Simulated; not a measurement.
The elements of this relaxed trial crystal are hidden behind letters.

```
lattice vectors (Å)
   4.7847    0.0000    0.0000
   0.0000    4.7847    0.0000
   0.0000    0.0000    4.9429
fractional positions
X 0.0000 0.0000 0.1465
X 0.5000 0.5000 0.1704
X 0.5000 0.0000 0.8349
X 0.0000 0.5000 0.8349
Z 0.0000 0.0000 0.6734
Q 0.5000 0.5000 0.6805
Q 0.5000 0.0000 0.3297
Q 0.0000 0.5000 0.3297
```

Method: DFT PBE, scalar-relativistic, plane waves, PAW. Settings of the last relaxation (8-atom cell): 420 eV, 8×8×8 k points, Gaussian smearing of 0.10 eV, no spin polarisation.

```
Space group                              : P4mm (No. 99)
Conventional cell                        : a = 4.785 Å, c = 4.943 Å
Volume per atom                          : 14.14 Å³
Density                                  : 11.10 g/cm³
Formation energy                         : −0.53 eV/atom
Gap on the 8×8×8 mesh of the 8-atom cell : 0 eV (a metal)
```

Energies are uncorrected and count from the elements' standard states at the same level.

Question: X is a p-block element of period 3, Z is a d-block element of period 4 and Q is a d-block element of period 6. Which elements are they?

Answer: X = Si, Z = Ni, Q = Pt, so the formula is Si4NiPt3. Density times volume gives a mean mass of 11.10 × 14.14/1.6605 = 94.5 u per atom, and this set has 94.5 u. Around Si on a site of symmetry 4mm lie 1 Ni at 2.34 Å, 4 Pt at 2.56 Å, 1 Ni at 2.60 Å and 4 Si at 2.85 Å; Ni has 1 Si at 2.34 Å, 5 Si at 2.52–2.60 Å and 4 Pt at 2.93 Å; Pt on a site of symmetry 4mm is surrounded by 6 Si at 2.42–2.52 Å; 3 more sites not described. Other sets within the hints have nearly the same mass, so mass alone doesn't settle it; this one was computed.

Spin–orbit coupling, which can matter for Pt, is left out. Trial moments died out on the coarse mesh, so the last step has no spin; another magnetic start might hold. A later test with randomly moved atoms came back to the same energy, though modes that don't fit the test's cell weren't probed.

Wall-clock times with 8 atoms in the input, where recorded: PBE single point, 28 s; PBE cell relaxation (2 runs), 1.9 to 3.2 min each. They ran on 4 threads of Intel Xeon at 2.5 GHz (Skylake/Cascade Lake). Launch command: `dft run input.yaml --threads 4 --pin off --max-ram 8192MiB --backend cpu --events-out ev --progress --plain --runs-dir out`. This isn't a like-for-like benchmark. The hosts were shared, so the times are rough. The program was a development build.
